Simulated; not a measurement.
**GdAg2 (MoSi2 type): zero-pressure volume and bulk modulus with LDA**

The task here is to estimate one member of a computed series from the others.

Program: an electronic-structure code. Level of theory: DFT LDA with U = 6 eV on Gd 4f, scalar-relativistic, plane waves, PAW. These are calculated values, not measurements.

9 further runs of the same task are left out: 4 that didn't finish, 5 set aside as unsound or not needed.

### Starting point

It takes space group I4/mmm (No. 139, tetragonal). Conventional cell: a = 3.747 Å, b = 3.747 Å, c = 9.334 Å, α = 90.00°, β = 90.00°, γ = 90.00°. Gd (site symmetry 4/mmm) is surrounded by 10 Ag at 3.06 to 3.10 Å. Around Ag (site symmetry 4mm) lie 5 Ag at 3.02 to 3.21 Å and 5 Gd at 3.06 to 3.10 Å.

Coordinates:

```cif
data_structure
_symmetry_space_group_name_H-M 'I4/mmm'
_symmetry_Int_Tables_number 139
_cell_length_a 3.7466
_cell_length_b 3.7466
_cell_length_c 9.3340
_cell_angle_alpha 90.000
_cell_angle_beta 90.000
_cell_angle_gamma 90.000
_cell_volume 131.02
loop_
_atom_site_label
_atom_site_type_symbol
_atom_site_symmetry_multiplicity
_atom_site_Wyckoff_symbol
_atom_site_fract_x
_atom_site_fract_y
_atom_site_fract_z
_atom_site_occupancy
Gd1 Gd 2 a 0.00000 0.00000 0.00000 1
Ag1 Ag 4 e 0.00000 0.00000 0.32819 1
```

An earlier run on this cell at PBE+U (U_eff = 6 eV on Gd 4f) gave 1.81 GPa at 21.837 Å³/atom (10×10×10 mesh), metallic, moments in the atoms' spheres Gd 7.11 μB.

The first run:

File input.yaml:

```yaml
crystal:
  lattice:
    - [-1.873300596, 1.873300596, 4.6670160551]
    - [1.873300596, -1.873300596, 4.6670160551]
    - [1.873300596, 1.873300596, -4.6670160551]
  atoms:
    - { symbol: Gd, position: [0.0, 0.0, 0.0], spin: 7.82 }
    - { symbol: Ag, position: [0.3281895501, 0.3281895501, 0.0] }
    - { symbol: Ag, position: [0.6718104499, 0.6718104499, 0.0] }
basis:
  ecutwfc: 420
  ecutrho_ratio: 4
kpoints:
  mp_grid: { grid: [10, 10, 10] }
hamiltonian:
  xc: lda
  hubbard: { sites: [{ species: Gd, l: f, u_eff: 6.0 }] }
scf:
  occupations: { method: gaussian, width: 0.05 }
  lower_state_search: "off"
output:
  forces: true
  stress: true
  eigenvalues: true
  populations: true
magnetization:
  spin_polarized: true
relax:
  f_tol: 0.02
  max_steps: 40
  cell: { stress_tol: 0.2, fix: [volume] }
checkpoint:
  read: start.run
  write: ck
  compress: false
  write_wavefunctions: false
  write_every: 100000
```

start.run holds the state of a PBE+U run on this cell.

Run with:

```bash
dft run input.yaml --threads 4 --pin off --max-ram 6144MiB --backend cpu --events-out ev --progress --plain --runs-dir out
```

Among the steps run: At the given cell; Stepping to 20.960 Å³/atom; Stepping to 20.257 Å³/atom; Stepping to 20.243 Å³/atom; Stepping to 20.185 Å³/atom; Stepping to 20.233 Å³/atom; Volume × 0.98 of the new zero; Volume × 1.02 of the new zero; Volume × 0.96 of the new zero; Volume × 1.04 of the new zero.

One table of the session follows, with a row left open; its other results are not shown here.

It belongs to the step «Energy and pressure against volume». 

| volume (Å³/atom) | energy (meV/atom) | pressure (GPa) |
| --- | --- | --- |
| 19.423 | 10.20 | 4.23 |
| 19.828 | ? | ? |
| 20.233 | 0.00 | 0.00 |
| 20.637 | 2.31 | -1.81 |
| 21.042 | 8.85 | -3.38 |

Q: Estimate the row for volume (Å³/atom) = 19.828 from the others.

Worked estimate for «energy (meV/atom)». A straight line through the neighbours (19.423, 10.20) and (20.233, 0.00) gives 10.20 + (0.00 − 10.20) × (19.828 − 19.423) / (20.233 − 19.423) = 5.10; a parabola fitted to 3 rows on both sides gives 2.63.

**Answer.** energy (meV/atom): 2.45; pressure (GPa): 1.99. In «energy (meV/atom)» the line misses by +2.65 and the parabola by +0.18.

Caveats from the session: Warnings in the runs' records: filled band counts differ across k points.

Wall times with 3 atoms in the input, where recorded: LDA+U fixed-volume relaxation (10 runs), 20 to 47 s each; PBE+U fixed-volume relaxation, 40 s. They ran on 4 threads of Arm Neoverse V1. Each time covers all that its run computed. The hosts were shared, so the times are rough. The program was a development build.
